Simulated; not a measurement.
**Forms of Cs₃Rb₃B: one energy to predict**

Level of theory: DFT PBE, scalar-relativistic, plane waves, PAW. All cells share a 420 eV cutoff and Γ-centred k meshes spaced about 0.3 Å⁻¹ or finer (0.25 for metals, 2π included). No spin polarisation.

These are static total energies at zero pressure. Rows are sorted by volume; energies count from the lowest form computed. Coordination counts Cs or Rb atoms around B (for each partner element, those within 1.25 times its shortest distance or 1.15 times the sum of covalent radii, where it is the nearest in units of that sum or under 1.3; a plus sign parts groups by distance over the sum of covalent radii).

```csv
row,form,source,atoms,coordination,V (Å³/atom),gap on mesh (eV),ΔE (meV/atom)
1,R-3m,invented,7,B 2,78.7,0,98
2,C2/m,invented,7,B 2+4,79.7,0,97
3,R3m,invented,7,B 6,79.7,0,0
4,R32,invented,7,B 3,80.1,0,59
5,P31m,invented,7,B 4,84.0,0,?
```

The cell of row 5:

```cif
data_structure
_symmetry_space_group_name_H-M 'P31m'
_symmetry_Int_Tables_number 157
_cell_length_a 9.0507
_cell_length_b 9.0507
_cell_length_c 8.2917
_cell_angle_alpha 90.000
_cell_angle_beta 90.000
_cell_angle_gamma 120.000
_cell_volume 588.21
loop_
_atom_site_label
_atom_site_type_symbol
_atom_site_symmetry_multiplicity
_atom_site_Wyckoff_symbol
_atom_site_fract_x
_atom_site_fract_y
_atom_site_fract_z
_atom_site_occupancy
Cs1 Cs 2 b 0.33333 0.66667 0.01831 1
Cs2 Cs 1 a 0.00000 0.00000 0.07224 1
Rb1 Rb 3 c 0.68369 0.00000 0.54336 1
B1 B 1 a 0.00000 0.00000 0.69605 1
```

**Question.** Estimate the missing energy, and say where the row ranks.

**Answer.** 53 meV/atom, which puts it above row 3 and below row 4. Counting Cs or Rb atoms around B, row 5 has B 4 and the lowest form (row 3) has B 6.

An observed structure of this formula, if there is one, may be missing.

For metals, differences of a few meV/atom aren't resolved. A magnetic state wasn't ruled out in cells without spin, among them R3m, P31m, R32, C2/m, R-3m. Cells relaxed within their symmetry can be saddle points. Some structure types and database cells were kept out of the candidates from the start, so a known form may be missing.

Timing: 10 of the runs behind this (PBE cell relaxation; inputs of 7 atoms) took 53 s to 5.8 min of wall time each (median 2.4 min), on one thread of Arm Neoverse V1. Launch command: `dft run input.yaml --threads 1 --pin off --max-ram 2560MiB --backend cpu --events-out ev --progress --plain --runs-dir out`. The hosts were shared with other jobs. The program was a development build.
